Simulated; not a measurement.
## Optical constants of In2PN

All numbers below come from an electronic-structure code, DFT PBEsol, scalar-relativistic, plane waves, PAW. Settings: 420 eV plane-wave cutoff, Γ-centred 12×12×8 mesh, Fermi-Dirac smearing of 0.15 eV. No spin polarisation.

Relaxed structure:
```
In P N
1.0
     3.81570    0.00000    0.00000
    -1.90785    3.30449    0.00000
     0.00000    0.00000    6.38436
In P N
2 1 1
Direct
  0.00000 0.00000 0.53854
  0.66667 0.33333 0.96721
  0.66667 0.33333 0.36709
  0.00000 0.00000 0.87716
```

The cell was built by swapping an element in a database structure (itself possibly hypothetical) and relaxing; it need not be the stable form of this composition. In a metal these results depend on the k mesh and the smearing. Spin polarisation was left out, and a magnetic state may lie lower. A semilocal functional can close a gap that the real compound has.

Independent-particle response (no local fields, no excitons) on a 24×24×12 mesh, broadened by 0.1 eV; the Drude term is undamped and its weight carries the smearing above, which sets much of it in a semimetal. The run couldn't bound its error over part or most of this range, so small peaks and near ties are unsure. Light polarised along z. ε₁ lacks the small share of bands above those solved.

Task: Tabulate ε₁ and ε₂ against photon energy.

Result:
| E (eV) | ε₁ | ε₂ |
| --- | --- | --- |
| 0.1 | -210.39 | 14.28 |
| 0.6 | 3.98 | 1.96 |
| 1.1 | 9.48 | 2.51 |
| 1.6 | 10.10 | 3.72 |
| 2.1 | 9.91 | 4.01 |
| 2.6 | 11.43 | 4.75 |
| 3.1 | 14.40 | 10.96 |
| 3.6 | 5.29 | 10.75 |
| 4.1 | 4.16 | 7.19 |
| 4.6 | 10.95 | 13.52 |
| 5.1 | -0.18 | 10.49 |
| 5.6 | 0.28 | 11.79 |
| 6.1 | 1.90 | 8.98 |
| 6.6 | -2.67 | 10.23 |
| 7.1 | -6.59 | 6.50 |
| 7.6 | -5.20 | 3.96 |
| 8.1 | -3.75 | 2.39 |
| 8.6 | -2.74 | 2.19 |
| 9.1 | -2.43 | 1.71 |
| 9.6 | -1.92 | 1.51 |
| 10.1 | -1.76 | 1.24 |
| 10.6 | -1.43 | 0.98 |
| 11.1 | -1.11 | 0.87 |
| 11.6 | -0.97 | 0.77 |

Task: Where is the highest local maximum of ε₂ between 0.3 and 12 eV?

Result: At 4.7 eV, where ε₂ = 17.7.

Cost: 1 run of about 9.5 core-minutes, on Intel Xeon Platinum 8488C (Sapphire Rapids) (shared hosts).